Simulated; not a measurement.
## Computed properties of B₃Sb₂N (ordering on zincblende)

All numbers come from a PAW code. The calculation is non-magnetic, and the structure need not be a phase that has been made.

Structure: an ordered 6-atom cell of B₃Sb₂N on the zincblende lattice (P3m1) (no longer in that coordination), at its r2SCAN minimum. Space group P3m1 (No. 156), trigonal; conventional cell a = 3.472 Å, c = 8.305 Å, 14.45 Å³ an atom. Around N lie 4 B at 1.52–2.07 Å; around Sb lie 4 B at 2.17–2.25 Å; around Sb lie 4 B at 2.22–2.24 Å; around B lie 3 N at 2.07 Å and 1 Sb at 2.25 Å; around B lie 4 Sb at 2.17–2.24 Å; around B lie 1 N at 1.52 Å and 3 Sb at 2.22 Å.

```
CELL_PARAMETERS angstrom
3.47217 0.00000 0.00000
-1.73609 3.00699 0.00000
0.00000 0.00000 8.30502
ATOMIC_POSITIONS crystal
N 0.00000 0.00000 0.98417
Sb 0.33333 0.66667 0.31565
Sb 0.66667 0.33333 0.68695
B 0.33333 0.66667 0.04487
B 0.66667 0.33333 0.41716
B 0.00000 0.00000 0.80120
```

Relaxed lattice by functional, symmetry kept:
```csv
functional,k mesh,a (Å),c (Å),volume (Å³/atom)
PBE,12×12×4,3.485,8.343,14.63
r2SCAN,12×12×4,3.472,8.305,14.45
```

Gaps on the r2SCAN cell, each the least over its mesh and the special points:
```tsv
level	k mesh	gap (eV)	kind	edges	least direct gap (eV)	rough cost
PBE	12×12×4	none (overlap 0.85)	–	–	–	29 core-seconds
PBE+SOC	12×12×4	none (overlap 0.71)	–	–	–	2 core-minutes
r2SCAN	12×12×4	none (overlap 0.88)	–	–	–	40 core-seconds
```
All runs use a smearing of 0.02 eV.
Wave cutoffs: 420 eV, 500 eV (r2SCAN).
Points off the special ones are mesh points or PBE's searched band edges, reused at the other levels.
Costs come from shared machines and give only the order; PBE's includes the band path. The runs had 4 threads of Intel(R) Xeon(R) Platinum 8259CL CPU @ 2.50GHz (Skylake/Cascade Lake), with other jobs on the host.

With r2SCAN the bands overlap by 0.88 eV (counted from 1, band 22 peaks at Γ and band 23 bottoms out at Γ–M (0.33 of the way from Γ)): no gap. With PBE+SOC the bands overlap by 0.71 eV (counted from 1, band 44 peaks at Γ and band 45 bottoms out at Γ–M (0.33 of the way from Γ)): no gap.

No level opens a gap, but no hybrid is among them, and semilocal functionals can close a real gap.

Only the levels marked +SOC include spin-orbit coupling.

Where bands overlap the cell is a metal at that level, and these k meshes limit energies, forces and stress.
